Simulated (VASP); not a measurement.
# ZrSe₂: band structure

ZrSe₂, sheet, 3 atoms in the cell. PBE; PAW potentials Se, Zr_sv (PBE set).

What the run is for: bands; k points a path segment: 32; Route: fixed density (ICHARG 11).

## Input

INCAR.step1:
```
GGA = PE
LDIPOL = T
IDIPOL = 3
DIPOL = 0.5 0.5 0.500
ISMEAR = 0
SIGMA = 0.03
LWAVE = F
LCHARG = T
NBANDS = 35
PREC = Accurate
LASPH = T
LREAL = F
ALGO = Normal
EDIFF = 1E-7
NELM = 120
GGA_COMPAT = F
ENCUT = 460
EFERMI = MIDGAP
LMAXMIX = 4
NELMDL = -8
```

INCAR.step2, as INCAR.step1 but for:
```
- LCHARG = T
+ LCHARG = F
+ ICHARG = 11
```

KPOINTS.step1:
```
Automatic mesh
0
Gamma
  8 8 1
  0 0 0
```

KPOINTS.step2:
```
path GMKGALHA,LM,KH
32
line-mode
reciprocal
 0.0000000000  0.0000000000  0.0000000000  G
 0.5000000000  0.0000000000  0.0000000000  M

 0.5000000000  0.0000000000  0.0000000000  M
 0.3333333333  0.3333333333  0.0000000000  K

 0.3333333333  0.3333333333  0.0000000000  K
 0.0000000000  0.0000000000  0.0000000000  G

 0.0000000000  0.0000000000  0.0000000000  G
 0.0000000000  0.0000000000  0.5000000000  A

 0.0000000000  0.0000000000  0.5000000000  A
 0.5000000000  0.0000000000  0.5000000000  L

 0.5000000000  0.0000000000  0.5000000000  L
 0.3333333333  0.3333333333  0.5000000000  H

 0.3333333333  0.3333333333  0.5000000000  H
 0.0000000000  0.0000000000  0.5000000000  A

 0.5000000000  0.0000000000  0.5000000000  L
 0.5000000000  0.0000000000  0.0000000000  M

 0.3333333333  0.3333333333  0.0000000000  K
 0.3333333333  0.3333333333  0.5000000000  H
```

POSCAR:
```
ZrSe2
1.0
    3.7980000000      0.0000000000      0.0000000000
   -1.8990000000     -3.2891644836      0.0000000000
    0.0000000000      0.0000000000    -19.0960000000
Se Zr
2 1
Direct
    0.0000000000      1.0000000000      0.4189359028
    0.3333333334      0.6666666666      0.5810640972
    0.6666666667      0.3333333333      0.5000000000
```

Commands (each step's output is kept before the next begins):
```
cat potpaw_PBE.64/Se/POTCAR potpaw_PBE.64/Zr_sv/POTCAR > POTCAR
cp INCAR.step1 INCAR
cp KPOINTS.step1 KPOINTS
mpirun -np 1 vasp_std > vasp.out
cp INCAR.step2 INCAR
cp KPOINTS.step2 KPOINTS
mpirun -np 1 vasp_std > vasp.out
```

## Result

- Smallest gap over path and mesh (eV): 0.586
- Fermi level (eV): -2.183

Limits: PBE gaps are mostly well below measured ones; the sheet's bonds weren't relaxed; path segments along the third axis mean nothing for it.

VASP 6.6.1 took 718 s on 1 core (Intel Xeon 6975P-C (Granite Rapids)), a shared host.
